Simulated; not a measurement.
All numbers below come from DFT PBE, scalar-relativistic, plane waves, PAW. All cells share a 420 eV cutoff and Γ-centred k meshes spaced at most about 0.3 Å⁻¹ (about 0.25 or finer for metals, 2π included). No spin polarisation.

Temperature and zero-point effects are left out.

Compare these two cells of CaGaN, each relaxed at this level.

A.

```xyz
3
Lattice="1.6619 0.9595 5.0518 -1.6619 0.9595 5.0518 0.0000 -1.9190 5.0518" Properties=species:S:1:pos:R:3 pbc="T T T"
Ca    0.0000    0.0000    1.8610
Ga    0.0000    0.0000    9.3748
N     0.0000    0.0000   13.3720
```

B.

```xyz
6
Lattice="3.5903 0.0000 0.0000 0.0000 3.5903 0.0000 0.0000 0.0000 7.5663" Properties=species:S:1:pos:R:3 pbc="T T T"
Ca    0.0000    1.7952    2.6605
Ca    1.7952    0.0000    4.9058
Ga    0.0000    1.7952    6.9372
Ga    1.7952    0.0000    0.6290
N     0.0000    1.7952    5.0746
N     1.7952    0.0000    2.4916
```

**Question.** Which would you expect to be lower, and how large is the difference?

**Answer.** B is lower, by 199 meV/atom. A has space group R3m (No. 160), 16.1 Å³/atom and a gap of 1.37 eV on its mesh; B has space group P4/nmm (No. 129), 16.3 Å³/atom and no gap. Counting N atoms around Ca and Ga (those within 1.25 times the shortest such distance or 1.15 times the sum of covalent radii), A has Ca 3, Ga 3 and B has Ca 5, Ga 1. Origin: A, invented; B, reached from a cell as deposited in COD, among other starts.

Kohn–Sham gaps at this level usually fall short of measured ones. A magnetic state wasn't ruled out in cells without spin, among them P4/nmm. Cells relaxed within their symmetry can be saddle points.
